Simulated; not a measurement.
# Structure optimisation: iron, fcc

Level of theory: DFT, PBEsol, plane waves (420 eV) with PAW, scalar-relativistic. (PAW data from PBE, frozen cores regenerated.)

k-point mesh 12×12×9, Fermi-Dirac smearing 0.05 eV, starting moments 2.50, -2.50 μB. Cell and atoms relax.

Starting structure:

```
Fe
1.0
     2.55376    0.00000    0.00000
     0.00000    2.55376    0.00000
     0.00000    0.00000    3.61156
Fe
2
Direct
  0.00000 0.00000 0.00000
  0.50000 0.50000 0.50000
```

Task: What cell does the relaxation end in?

Result: I4/mmm (spin ignored) with a = 2.395 Å, c = 3.542 Å (c/a = 1.479); 10.16 Å³ per atom against 11.78 at the start (-13.8 %).

Task: How much energy does the relaxation gain?

Result: 167.8 meV per atom.

Path of the relaxation (the plane waves are chosen anew near the end, which can shift the energy a little):

| step | E − E(final) (meV/atom) | V (Å³/atom) | P (GPa) | max force (eV/Å) |
| --- | --- | --- | --- | --- |
| 0 | 167.84 | 11.777 | -24.56 | 0.000 |
| 1 | 25.18 | 10.798 | -12.23 | 0.000 |
| 2 | 6.07 | 9.961 | 6.29 | 0.000 |
| 3 | -0.61 | 10.209 | -0.92 | 0.000 |
| 4 | -0.83 | 10.170 | -0.21 | 0.000 |
| 5 | -0.86 | 10.157 | -0.01 | 0.000 |
| 6 | 0.00 | 10.157 | -0.02 | 0.000 |
| 7 | 0.00 | 10.157 | -0.02 | 0.000 |
| 8 | 0.00 | 10.157 | -0.02 | 0.000 |

Task: Which magnetic state does it end in?

Result: antiferromagnetic, largest moment 1.18 μB in the atomic sphere; moments 1.18, -1.18 μB.

Timing: the PBEsol relaxation behind this (2 atoms in its input) took 26 s (wall time) on 2 threads of Intel Xeon 6975P-C (Granite Rapids). The command was `dft run input.yaml --threads 2 --pin off --max-ram 5120MiB --backend cpu --events-out ev --progress --plain --runs-dir out`. The host was shared, and the program was a development build.
